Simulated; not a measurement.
The guess for Si₃Ge₂ was proposed by analogy with related compounds (Imma, No. 74). Its size is a guess.

```
CELL_PARAMETERS angstrom
-1.95000 9.75000 2.75500
1.95000 -9.75000 2.75500
1.95000 9.75000 -2.75500
ATOMIC_POSITIONS crystal
Si 0.87500 0.62500 0.25000
Si 0.12500 0.37500 0.75000
Si 0.32500 0.37500 0.95000
Si 0.07500 0.62500 0.45000
Si 0.92500 0.37500 0.55000
Si 0.67500 0.62500 0.05000
Ge 0.52500 0.37500 0.15000
Ge 0.72500 0.37500 0.35000
Ge 0.47500 0.62500 0.85000
Ge 0.27500 0.62500 0.65000
```

Theory: DFT PBE, scalar-relativistic, plane waves, PAW. Cutoff 420 eV, Gaussian smearing, Γ-centred meshes. Cell and atoms relax first on a coarse mesh, the cell is then made exact in the group found at 0.06 to 0.08 Å, and last on a converged mesh; the steps can't lower the symmetry of their start. No spin polarisation.

A guess keeps its type if space group and coordination stay and the shape of the cell changes little (axis ratios within about 15 %, angles within 6°); the volume may change.

Question: Does this structure survive the relaxation?

Answer: It keeps its type. The symmetry stays Imma (No. 74). The volume per atom grows by 3.3 %, from 21.0 to 21.7 Å³. The shortest distance goes from 2.39 Å (Si–Ge, Ge–Ge and Si–Si) to 2.37 Å (Si–Si). Counting neighbours within 15 % of an atom's shortest distance, the start has Ge 4, Si 4 and the end Ge 4, Si 4.

The last run used a 12×12×12 mesh for its 10-atom cell and Gaussian smearing of 0.02 eV. A later test with randomly moved atoms came back to the same energy, though modes that don't fit the test's cell weren't probed.

Of two of the runs behind this (PBE cell relaxation; inputs of 10 atoms), the shorter took 80 s of wall time and the longer 13 min, on one thread of Arm Neoverse V2. Launch command: `dft run input.yaml --threads 1 --pin off --max-ram 2560MiB --backend cpu --events-out ev --progress --plain --runs-dir out`. The hosts were shared, and the program was a development build.
